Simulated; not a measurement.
BeBr2 (CdCl2 type) under strain

BeBr2 built on the CdCl2 prototype, relaxed with r2SCAN+rVV10 in a PAW code. Space group R-3m (No. 166), trigonal; conventional cell a = 3.486 Å, c = 18.339 Å, 21.44 Å³ an atom. Be has 6 Br at 2.43 Å; Br has 3 Be at 2.43 Å.

The axes x, y and z are those of this cell:
```yaml
crystal:
  lattice:
    - [1.74279, 1.00620, 6.11286]
    - [-1.74279, 1.00620, 6.11286]
    - [0.00000, -2.01240, 6.11286]
  atoms:
    - { symbol: Be, position: [0.00000, 0.00000, 0.00000] }
    - { symbol: Br, position: [0.25883, 0.25883, 0.25883] }
    - { symbol: Br, position: [0.74117, 0.74117, 0.74117] }
```

Unstrained: r2SCAN gives an indirect gap of 4.502 eV, from k = (0.224, 0.352, 0.352) to F; the least direct gap is 4.931 eV at F. HSE06 gives an indirect gap of 5.022 eV, from k = (0.224, 0.352, 0.352) to F; the least direct gap is 5.472 eV at F. Meshes: r2SCAN 8×8×8, HSE06 6×6×6. Strains are changes of length per length, and xy shears are angles. After each strain the atoms were relaxed again with r2SCAN+rVV10 within the symmetry that the strain leaves, so tilts or polar shifts that break it weren't tested; points keep the names that they have in the unstrained zone. (Calculated; spin-unpolarised; the phase may be known or hypothetical.)

Changes of the least gap in eV (an overlap counts as a negative gap):
```
                                      strain  volume change (%)  space group  r2SCAN   HSE06
                    uniaxial -5.82 % along x               -5.8         C2/m  -0.387  -0.394
xy shear, engineering strain (angle) -5.19 %               -0.1          P-1  -0.151       –
```

Uniaxial -5.82 % along x, other directions held. HSE06: the gap goes from 5.022 to 4.628 eV (-0.394 eV); the edges go from (0.224, 0.352, 0.352) → F to (0.378, 0.378, 0.247) → F.

Xy shear, engineering strain (angle) -5.19 %. r2SCAN: the gap goes from 4.502 to 4.351 eV (-0.151 eV); the edges go from (0.224, 0.352, 0.352) → F to (3/8, 0.229, 0.372) → F.

The runs are scalar-relativistic, without spin-orbit coupling.

Where an edge lies off the special points, it is a point of the mesh or the k point where a search put PBE's edge or least direct gap, reused for the other functionals, whose own edges may lie a little apart.

Coordinates of k points refer to the reciprocal vectors of the primitive cell of the runs.

Timing: 9 timed runs behind this (inputs of 3 atoms) took 1.8 s to 2.6 min of wall time each (median 17 s), on 2 to 4 threads of Arm Neoverse N1 or Arm Neoverse V2. Of these: PBE band structure, 1.8 s on 2 threads; r2SCAN single point (3 runs), 4 to 17 s each on 2 to 4 threads; r2SCAN+rVV10 relaxation, 27 s on 2 threads; HSE06 single point (2 runs), 88 s to 2.6 min each on 2 to 4 threads. Launch command of the longest: `dft run input.yaml --threads 4 --pin off --max-ram 3686MiB --backend cpu --events-out ev --progress --plain --runs-dir out`. This isn't a like-for-like benchmark. The hosts were shared, so the times are rough. The program was a development build.
